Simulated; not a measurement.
## Mg started in the widest void in zincblende GaP, 65 atoms, charge +2

All numbers come from an electronic-structure code (PAW, plane waves, no spin–orbit coupling) at the single k point (¼, ¼, ¼) without its symmetry partners. The atoms were relaxed with PBEsol in a fixed cell; other functionals are single points on those atoms unless said otherwise. The valence top and gap of the host come from its small cell on a dense mesh, with the band extrema sought between the mesh points, lined up by the mean potential, PBEsol gap 1.45 eV, HSE06 gap 2.24 eV. The charge correction uses an assumed dielectric constant of 11.1.

Relaxed structure:

```cif
data_structure
_symmetry_space_group_name_H-M 'P 1'
_symmetry_Int_Tables_number 1
_cell_length_a 10.8770
_cell_length_b 10.8770
_cell_length_c 10.8770
_cell_angle_alpha 90.000
_cell_angle_beta 90.000
_cell_angle_gamma 90.000
_cell_volume 1286.84
loop_
_atom_site_label
_atom_site_type_symbol
_atom_site_fract_x
_atom_site_fract_y
_atom_site_fract_z
_atom_site_occupancy
Ga1 Ga 0.99926 0.99971 0.99887 1
Ga2 Ga 0.99726 0.99775 0.49702 1
Ga3 Ga 0.99722 0.49799 0.99684 1
Ga4 Ga 0.99983 0.50148 0.50070 1
Ga5 Ga 0.49742 0.99767 0.99686 1
Ga6 Ga 0.50101 0.00033 0.50058 1
Ga7 Ga 0.50106 0.50148 0.99950 1
Ga8 Ga 0.51284 0.51330 0.51250 1
Ga9 Ga 0.24798 0.24846 0.99896 1
Ga10 Ga 0.23789 0.23842 0.51092 1
Ga11 Ga 0.25087 0.75226 0.99690 1
Ga12 Ga 0.24837 0.75044 0.50083 1
Ga13 Ga 0.75179 0.25131 0.99688 1
Ga14 Ga 0.74987 0.24882 0.50079 1
Ga15 Ga 0.74983 0.75038 0.99942 1
Ga16 Ga 0.75267 0.75318 0.49767 1
Ga17 Ga 0.24809 0.99983 0.24763 1
Ga18 Ga 0.25088 0.99769 0.75140 1
Ga19 Ga 0.23790 0.51180 0.23764 1
Ga20 Ga 0.24845 0.50171 0.74956 1
Ga21 Ga 0.75182 0.99771 0.25050 1
Ga22 Ga 0.74987 0.00022 0.74945 1
Ga23 Ga 0.74997 0.50172 0.24804 1
Ga24 Ga 0.75264 0.49854 0.75234 1
Ga25 Ga 0.99930 0.24849 0.24753 1
Ga26 Ga 0.99722 0.25136 0.75145 1
Ga27 Ga 0.99726 0.75231 0.25055 1
Ga28 Ga 0.99975 0.75035 0.74942 1
Ga29 Ga 0.51141 0.23840 0.23744 1
Ga30 Ga 0.50115 0.24880 0.74950 1
Ga31 Ga 0.50123 0.75039 0.24799 1
Ga32 Ga 0.49806 0.75315 0.75234 1
P1 P 0.12388 0.12430 0.12351 1
P2 P 0.11719 0.11768 0.63070 1
P3 P 0.11719 0.63154 0.11686 1
P4 P 0.12433 0.62550 0.62464 1
P5 P 0.63110 0.11759 0.11678 1
P6 P 0.62501 0.12474 0.62459 1
P7 P 0.62504 0.62550 0.12393 1
P8 P 0.63318 0.63370 0.63284 1
P9 P 0.37425 0.37474 0.12447 1
P10 P 0.37474 0.37517 0.62385 1
P11 P 0.37441 0.87475 0.12482 1
P12 P 0.37471 0.87516 0.62354 1
P13 P 0.87424 0.37486 0.12478 1
P14 P 0.87467 0.37517 0.62355 1
P15 P 0.87457 0.87501 0.12373 1
P16 P 0.87497 0.87550 0.62501 1
P17 P 0.37431 0.12540 0.37389 1
P18 P 0.37435 0.12566 0.87391 1
P19 P 0.37471 0.62474 0.37440 1
P20 P 0.37474 0.62441 0.87435 1
P21 P 0.87430 0.12569 0.37397 1
P22 P 0.87453 0.12453 0.87418 1
P23 P 0.87469 0.62443 0.37435 1
P24 P 0.87498 0.62596 0.87459 1
P25 P 0.12479 0.37471 0.37391 1
P26 P 0.12520 0.37489 0.87391 1
P27 P 0.12522 0.87483 0.37399 1
P28 P 0.12411 0.87497 0.87416 1
P29 P 0.62426 0.37517 0.37433 1
P30 P 0.62388 0.37517 0.87430 1
P31 P 0.62393 0.87515 0.37431 1
P32 P 0.62545 0.87548 0.87461 1
Mg1 Mg 0.37568 0.37598 0.37515 1
```

Chemical potentials μ are those of reference phases of the elements at zero temperature by the same functional (the usual solids, diamond for C, grey Sn, and the molecules H2, N2, O2, F2, Cl2, Br2 and S8).

```tsv
functional	E(defect) − E(host) − Σ nμ + q·E_VBM (eV)	monopole (eV)	alignment (eV)	formation energy at E_F = VBM (eV)	moment (μB)	wall time, shared host
PBEsol	-0.32	0.68	0.08	0.44	0 (no spin)	5.4 s on NVIDIA GB200 (relaxation)
```

Question: Estimate the formation energy and moment that HSE06 gives on these atoms.

Answer: -0.10 eV at E_F = VBM (-0.88 eV before the monopole term 0.68 eV and the alignment 0.10 eV), moment 0 (no spin).

Question: How does the monopole term follow by hand for this cubic cell?

Answer: q²·α·e²/(4πε₀)/(2εL) with the Madelung constant α = 2.837 and e²/4πε₀ = 14.40 eV·Å: 4 × 2.837 × 14.40 / (2 × 11.1 × 10.877) = 0.68 eV.

HSE06 one-electron levels near the gap (the ten most localised at most), from the host's valence top, not corrected for the charge's images:

```csv
level (eV),spin,filling,atoms sharing it,element of the atom with most weight
-0.18,both,2.00,51.5,spread
-0.18,both,2.00,51.5,spread
2.41,both,0.00,35.9,spread
```

All elements are taken at their own reference at once; growth conditions shift these energies, within the limits that competing phases set.

One k point and a cell of this size can leave errors of several tenths of an eV in such numbers.

Mg remains near the centre of the void with Ga at its corners. The four surrounding Ga atoms move clearly outward, while the six P atoms just beyond them hardly shift. This fits a Mg²⁺ ion that has given up its 3s electrons: closed-shell repulsion and the like charge of the cations push the Ga away, and attraction to the more electronegative P partly offsets the cost. The listed levels are spread over much of the cell and look like host band states rather than a Mg-centred orbital, as expected for an ionised double donor.

The formation energy falls from 0.44 eV with PBEsol to -0.10 eV with HSE06, probably in large part because the hybrid lowers the valence top, where the removed electrons are counted. Both values suggest that interstitial Mg is cheap in p-type material, where it would counteract the acceptor action of Mg on Ga sites, but the negative sign is too small to establish spontaneous incorporation. Whether the P-cornered void would suit the ion better remains open.
